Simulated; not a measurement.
**²⁰⁹Bi NMR of the central transition in BiAsO4**

Cell: a structure deposited in the COD whose atoms were relaxed with PBE, the cell held.

Space group P2_1/c (No. 14); a = 6.7320, b = 7.1590, c = 8.3017 Å, β = 126.78°.

```csv
site,Wyckoff,site symmetry,x,y,z
Bi,4e,1,0.8057,0.1389,0.7200
As,4e,1,0.3133,0.1623,0.7009
O9,4e,1,0.1649,0.9976,0.7389
O13,4e,1,0.1257,0.3547,0.6093
O17,4e,1,0.3594,0.1057,0.5228
O21,4e,1,0.6161,0.2072,0.8923
```

One atom of each set is listed.

Computed with an electronic-structure code: DFT, r2SCAN, plane waves and PAW, scalar-relativistic, 500 eV cutoff, Γ-centred 4×3×4 k-points, Fermi–Dirac smearing 0.02 eV.

²⁰⁹Bi has I = 9/2 and Q = -516.0 mb (Pyykkö 2018); at 9.4 T its Larmor frequency is ν₀ = 65.4 MHz (from the bare nuclear moment; shielding lowers the observed one by a per cent or two). Only the quadrupole interaction is simulated: positions count from each site's isotropic chemical shift, and shift anisotropy, dipolar and J coupling are left out.

Question: Simulate the second-order pattern (static powder, Gaussian broadening 10 kHz) of site Bi (8 O at 2.36–2.60 Å).

Answer: The calculation gives C_Q = -31.3 MHz and η = 0.81, so ν_Q = 1.30 MHz and the centre of gravity lies at -387 ppm (-25.3 kHz).

(offset (kHz), height): (-137.1, 0), (-130.3, 5), (-123.5, 21), (-116.7, 32), (-109.8, 34), (-103.0, 35), (-96.2, 37), (-89.3, 38), (-82.5, 40), (-75.7, 42), (-68.9, 44), (-62.0, 46), (-55.2, 49), (-48.4, 52), (-41.5, 57), (-34.7, 62), (-27.9, 70), (-21.1, 83), (-14.2, 99), (-7.4, 97), (-0.6, 93), (6.3, 100), (13.1, 97), (19.9, 66), (26.7, 43), (33.6, 36), (40.4, 33), (47.2, 31), (54.1, 29), (60.9, 19), (67.7, 4), (74.5, 0)

The largest force is 0.6 eV/Å, so the atoms aren't at the calculated equilibrium and relaxing them would move these values. Spin–orbit coupling is left out, which by the program's warning shifts gradients at and beside heavy atoms such as Bi by some per cent, and by up to a factor of two. Newer work puts Q(²⁰⁹Bi) near −420 mb, which would lower these couplings by about a fifth.

Cost: the run behind this (24 atoms in its input) took 2.5 min of wall time on one thread of Arm Neoverse V2. The command was `dft run input.yaml --threads 1 --pin off --max-ram 3072MiB --backend cpu --events-out ev --progress --plain --runs-dir out`. The host was shared, so the time is rough. The program was a development build.
